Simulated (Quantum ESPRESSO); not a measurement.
A run of Quantum ESPRESSO 7.5:

Contents of pw.in:

```
&CONTROL
  calculation = 'scf'
  prefix = 'pwscf'
  outdir = './tmp'
  pseudo_dir = './pseudo'
  tprnfor = .true.
  tstress = .true.
  disk_io = 'low'
/
&SYSTEM
  ibrav = 0
  nat = 2
  ntyp = 2
  ecutwfc = 55
  ecutrho = 440
  nbnd = 15
  occupations = 'smearing'
  smearing = 'fd'
  degauss = 0.00367493
/
&ELECTRONS
  conv_thr = 4d-10
  electron_maxstep = 120
  mixing_beta = 0.5
/
ATOMIC_SPECIES
Nb    92.9064 Nb.pbe-spn-kjpaw_psl.0.3.0.UPF
C     12.0110 C.pbe-n-kjpaw_psl.1.0.0.UPF
CELL_PARAMETERS angstrom
   2.7900500000    0.0000000000    0.0000000000
   0.0000000000    2.7900500000    0.0000000000
   0.0000000000    0.0000000000    2.7900500000
ATOMIC_POSITIONS crystal
Nb     0.0000000000    0.0000000000    0.0000000000
C      0.5000000000    0.5000000000    0.5000000000
K_POINTS automatic
10 10 10 0 0 0
```

Contents of pp_density.in:

```
&INPUTPP
  prefix = 'pwscf'
  outdir = './tmp'
  filplot = 'density.dat'
  plot_num = 0
/
&PLOT
  nfile = 1
  filepp(1) = 'density.dat'
  iflag = 3
  output_format = 6
  fileout = 'density.cube'
/
```

pp_potential.in

```
&INPUTPP
  prefix = 'pwscf'
  outdir = './tmp'
  filplot = 'potential.dat'
  plot_num = 11
/
&PLOT
  nfile = 1
  filepp(1) = 'potential.dat'
  iflag = 3
  output_format = 6
  fileout = 'potential.cube'
/
```

Potentials or basis: SSSP 1.3 efficiency PBE.

Run with:

```sh
$ OMP_NUM_THREADS=1 pw.x -in pw.in > pw.out
$ OMP_NUM_THREADS=1 pp.x -in pp_density.in > pp_density.out
$ OMP_NUM_THREADS=1 pp.x -in pp_potential.in > pp_potential.out
```

Hardware: 1 thread of Arm Neoverse V1 (shared host).

Problem. How long does it take, and how much memory?

Solution. It took 23 s on 1 thread of Arm Neoverse V1, on a shared host, peak memory 0.13 GiB. Counts: scf iterations 13, k pools 1, bands 15, k points 56, g dense 22887.
